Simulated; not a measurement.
Method: PBEsol, scalar-relativistic; no spin polarisation; PAW, 420 eV, 8×8×6 k-mesh, Gaussian smearing of 0.05 eV. The datasets are the program's generated set soft_2.

The calculation on XSe2, where X is one element, gave:

| Item | Value |
| --- | --- |
| Space group | I4/mmm (No. 139) at a tolerance of 0.01 Å |
| Conventional cell | a = 4.708 Å, b = 4.708 Å, c = 7.738 Å, α = 90.00°, β = 90.00°, γ = 90.00° |
| Volume | 28.58 Å³/atom |
| Band gap | zero (metallic) |
| Density of states at the Fermi level | 0.76 states/(eV·atom) |
| f electrons (orthogonalised atomic orbitals) | X 0.29 |
| Formation energy from the elements (0 K, uncorrected) | -1.49 eV/atom |
| Bulk modulus (Birch–Murnaghan) | 59 GPa |
| Pressure derivative B0′ | 4.3 |

Sites: X on 2a, Se on 4d.

Which element is X?
A. Cs
B. La
C. Ba
D. Ce

B. X is La, so the compound is LaSe2.

The structure was built from a prototype; whether the compound forms in it isn't claimed.

Scalar-relativistic only: spin–orbit splittings of the heavy atoms' levels are missing. The cell is a metal with an odd number of electrons, and spin polarisation wasn't tried. A displaced or strained copy of the relaxed cell lay 1.3 meV/atom lower, so the structure isn't a true minimum at this level, unless the mesh, which matters in a metal, makes it so.

Wall time of the runs with 3 atoms in the input, where recorded: PBEsol single point (2 runs), 10 to 26 s each; PBEsol fixed-volume relaxation (4 runs), 14 to 26 s each. They ran on 4 threads (processor not recorded). The times give a sense of scale, and aren't a controlled comparison. The program was a development build.
